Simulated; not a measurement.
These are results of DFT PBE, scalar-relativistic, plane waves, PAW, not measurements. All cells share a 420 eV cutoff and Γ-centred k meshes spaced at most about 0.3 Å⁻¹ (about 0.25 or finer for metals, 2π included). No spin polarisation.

Each guess is relaxed in cell and atoms at zero pressure, on a coarse mesh first where it starts far from rest and then on a converged one. The steps can't lower the symmetry of the start, but it can rise. Energies are static (0 K, no zero-point motion).

Two unrelaxed guesses for Na₂B₃:

Guess 1.

Space group P4/mmm (No. 123). a = 3.521 Å, b = 3.521 Å, c = 3.330 Å, α = 90.00°, β = 90.00°, γ = 90.00°
| atom | site | symmetry | x | y | z |
| --- | --- | --- | --- | --- | --- |
| Na | 1b | 4/mmm | 0.0000 | 0.0000 | 0.5000 |
| Na | 1c | 4/mmm | 0.5000 | 0.5000 | 0.0000 |
| B | 2g | 4mm | 0.0000 | 0.0000 | 0.1540 |
| B | 1d | 4/mmm | 0.5000 | 0.5000 | 0.5000 |

Guess 2.

Space group P-3m1 (No. 164). a = 3.174 Å, b = 3.174 Å, c = 11.186 Å, α = 90.00°, β = 90.00°, γ = 120.00°
```json
{"atom": "Na", "site": "2d", "symmetry": "3m.", "x": "0.6667", "y": "0.3333", "z": "0.8495"}
{"atom": "B", "site": "2d", "symmetry": "3m.", "x": "0.3333", "y": "0.6667", "z": "0.6561"}
{"atom": "B", "site": "1b", "symmetry": "-3m.", "x": "0.0000", "y": "0.0000", "z": "0.5000"}
```

Question: Which guess leads to the lower structure, and by how much?

Answer: Guess 2 ends lower, by 1.41 eV/atom. Guess 1: P4/mmm at 8.3 Å³/atom → P4/mmm at 18.7 Å³/atom; Guess 2: P-3m1 at 19.5 Å³/atom → P-3m1 at 13.4 Å³/atom. Counting B atoms around Na (those within 1.25 times the shortest such distance or 1.15 times the sum of covalent radii; a plus sign parts nearer from farther groups; a slash parts the counts of unlike sites), the end of guess 1 has Na 6/8+2 and the end of guess 2 has Na 3+4. The end of guess 1 holds B–B pairs (shortest 1.59 Å); the end of guess 2 holds B–B nets (shortest 1.79 Å). End of guess 1. Conventional cell: a = 3.759 Å, c = 6.629 Å. Na on its first site is surrounded by 6 B at 2.52–2.66 Å; Na on its second site has 8 B at 2.77 Å and 2 B at 3.31 Å; around B on a site of symmetry 4mm lie 1 B at 1.59 Å, 1 Na at 2.52 Å and 4 Na at 2.77 Å; 1 more site not described. End of guess 2. Conventional cell: a = 2.987 Å, c = 8.674 Å. Na is surrounded by 3 B at 2.75 Å, 6 Na at 2.99 Å and 4 B at 3.13–3.15 Å; B on a site of symmetry 3m has 3 B at 1.79 Å, 3 B at 1.99 Å, 3 Na at 2.75 Å, 6 B at 2.99 Å and 1 Na at 3.13 Å; B on a site of symmetry -3m is surrounded by 6 B at 1.79 Å, 6 B at 2.99 Å and 6 Na at 3.15 Å.

Ends held by symmetry can be saddle points. Even the lowest of the cells shown lies +0.44 eV/atom against the elements. Some structure types and database cells were kept out of the candidates from the start, so a known form may be missing.
